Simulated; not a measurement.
# Run, KRb₂YF₆

The input, for the program (plane waves, PAW):

```yaml
crystal:
  lattice:
    - [0.093497, 4.58714, 4.68848]
    - [4.542501, 0.00141, 4.780568]
    - [4.567869, 4.704595, -0.023958]
  atoms:
    - { symbol: F, position: [0.774468, 0.231115, 0.219826] }
    - { symbol: F, position: [0.22932, 0.759408, 0.234604] }
    - { symbol: F, position: [0.220836, 0.774143, 0.786001] }
    - { symbol: F, position: [0.772656, 0.215495, 0.786786] }
    - { symbol: F, position: [0.222547, 0.220528, 0.779583] }
    - { symbol: F, position: [0.773848, 0.769068, 0.22163] }
    - { symbol: K, position: [0.497416, 0.507511, 0.496461] }
    - { symbol: "Y", position: [0.999498, 0.00225, 0.000334] }
    - { symbol: Rb, position: [0.257666, 0.252111, 0.243626] }
    - { symbol: Rb, position: [0.755958, 0.76785, 0.74682] }
kpoints:
  mp_grid: { grid: [4, 4, 4], shift: [0.0, 0.0, 0.0] }
magnetization:
  spin_polarized: false
scf:
  occupations: { method: fermi_dirac }
  lower_state_search: "off"
  max_iter: 200
hamiltonian:
  pseudopotentials: { kind: paw }
  xc: r2scan
basis:
  ecutwfc: 500
  fft_grid_basis: typed
output:
  forces: true
  stress: true
  eigenvalues: true
  bader: true
  populations: true
  elf: true
  write_potential: true
  volumetric_format: npy
  dos:
    e_range: [-12, 8]
    de: 0.05
    projected: { site_lists: { F: [F], K: [K], Rb: [Rb], "Y": ["Y"] } }
checkpoint:
  read: saved_state
```

Command:

```sh
dft run input.yaml --threads 2 --pin off --max-ram 2560MiB --backend cpu --events-out ev --progress --plain --runs-dir out
```

The saved state is an earlier solution for the same cell, perhaps on another mesh. 

Output (shortened):

```
Free energy (F): -16834.2876 eV
Harris-Foulkes:  -16834.2876 eV  (|F-HF|=3.51e-8)
Internal energy: -16834.2876 eV  (E = F + TS)
E sigma→0 (E₀):  -16834.2876 eV
Fermi energy:    4.5493 eV
--- Per-component energies (eV) ---
  E_band       = -675.9394
  E_kinetic    = 2207.3395
  E_local      = -6571.9964  (includes V_loc(G=0)·N_el)
  E_nonlocal   = 842.9100
  E_hartree    = 2369.9486
  E_xc         = -1034.8709
  E_vxc        = -1420.8643  (∫ρ·V_xc dr)
  E_paw        = -10117.6802  (= ΣΔE_a)
  E_vpaw       = -566.5246  (= ΣTr[D̂ρ^β])
  E_aug_tail   = 0.0062  (compensation charges beyond the density's cutoff)
  E_vtau       = 93.2957  (kinetic-family band-sum trace: ∫τ·v_τ [+ j·A + Jᵃ·Aᵃ] dr)
  E_ewald      = -4529.1120
  E_core_change = -0.8323  (= ΣΔE_core)
  E_smearing   =  0.0000  (= −TS)
--- Forces (eV/Å), atoms counted from 1 ---
  atom   1  F      2.3212     0.0653    -0.0795
  atom   2  F      0.0591     0.4433     0.0019
  atom   3  F     -2.8647     0.0196    -0.0114
  atom   4  F     -0.0321    -1.9874    -0.1095
  atom   5  F     -0.0554     0.0776     1.3468
  atom   6  F      0.0979    -0.0381    -0.4520
  atom   7  K      0.0187     0.2691    -0.0767
  atom   8  Y      0.4076     1.1531    -0.6168
  atom   9  Rb     0.0588    -0.0457     0.0470
  atom  10  Rb    -0.0113     0.0431    -0.0499
--- Stress (GPa, compression-positive) ---
        8.2840      -0.1635      -0.1718
       -0.1635       3.2664       0.3639
       -0.1718       0.3639       1.2609
  P = ⅓ Tr σ = 4.2704 GPa (42.704 kbar)
--- Löwdin populations: 10 sites ---
  site symbol       q [e]
     0      F      7.5896
     1      F      7.6383
     2      F      7.5791
     3      F      7.5962
     4      F      7.6136
     5      F      7.6439
     6      K      8.1719
     7      Y      9.7294
     8     Rb      8.0867
     9     Rb      8.0868
  spilling = 0.0033 (of n_electrons = 80.0000)
--- Bader charges: 10 sites ---
  site symbol  charge [e]  shift [e]
     0      F     -0.8359     0.0002
     1      F     -0.8515     0.0000
     2      F     -0.8317     0.0003
     3      F     -0.8377     0.0002
     4      F     -0.8449     0.0001
     5      F     -0.8543     0.0000
     6      K      0.8826     0.0001
     7      Y      2.3304     0.0008
     8     Rb      0.9215     0.0000
     9     Rb      0.9215     0.0000
```

Origin: a cell with some sites substituted, so it need not be a known compound. Caveats: atoms or cell far from equilibrium.

Timing: the run behind this (10 atoms in its input) took 2.1 min of wall time on 2 threads (processor not recorded). The program was a development build.
